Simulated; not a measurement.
MnCl: forces and stress of a distorted cell

This is artificial MnCl built from an hcp lattice with alternating layers and then distorted.

Full-potential LAPW; functional PBE; scalar-relativistic, point nuclei. 3×3×2 (shift 0.0, 0.0, 0.5 mesh steps) k-points (coarse, not zone-converged), Fermi–Dirac occupations at kT = 0.15 eV. For a metal, stress, forces and moments on so few k-points can be far from the converged ones. The run is spin-unpolarised. So it leaves out the moments that atoms of Mn often carry. Labels count atoms in the order given.

Lattice vectors (Å):
```
 2.6928  0.0681 -0.0769
-1.2874  2.4239  0.0053
-0.1256 -0.0624  4.4321
```

| atom | x | y | z (fractional) |
| --- | --- | --- | --- |
| Mn1 | 0.5948 | 0.9325 | 0.5062 |
| Cl2 | 0.8625 | 0.5271 | 0.0065 |

Forces in eV/Å:
```
Mn1   0.079  0.125 -0.063
Cl2  -0.079 -0.125  0.063
```

Stress tensor (GPa, compression positive):
```
 13.24  -2.37  -0.77
 -2.37   6.59  -0.57
 -0.77  -0.57 -19.17
```

| Quantity | Value |
| --- | --- |
| All-electron free energy E − TS (its zero hangs on the relativistic scheme and nucleus) | -44083.899 eV |
| Pressure | 0.22 GPa |
| Largest force | 0.160 eV/Å |

**Question.** Repeat with r2SCAN by all-electron PAW datasets generated for the cell without frozen cores, scalar-relativistic, point nucleus.

**Answer.** Compared with PBE, the pressure decreases by 1.36 GPa to -1.14 GPa, and the forces move by 0.035 eV/Å (r.m.s. over the atoms).

| atom | Fx (eV/Å) | Fy (eV/Å) | Fz (eV/Å) |
| --- | --- | --- | --- |
| Mn1 | 0.098 | 0.154 | -0.061 |
| Cl2 | -0.098 | -0.154 | 0.061 |

**Question.** Repeat with LDA (PW92) by all-electron full-potential LAPW, scalar-relativistic, point nucleus.

**Answer.** Relative to PBE, the pressure decreases by 10.27 GPa to -10.05 GPa, and the forces move by 0.021 eV/Å (r.m.s. over the atoms).

**Question.** Switch to PBE (spin-polarised), all else held. Spin-polarised from the start moments 5, 0 μB (atoms as listed), with no search for lower states.

**Answer.** Compared with PBE without spin, the pressure increases by 21.42 GPa to 21.64 GPa, and the forces move by 0.230 eV/Å (r.m.s. over the atoms). The free energy decreases by 558.3 meV an atom. The total moment is 3.96 μB. The absolute moment is 3.98 μB.

Forces (eV/Å): Mn1 (0.055, -0.102, -0.030); Cl2 (-0.055, 0.102, 0.030).
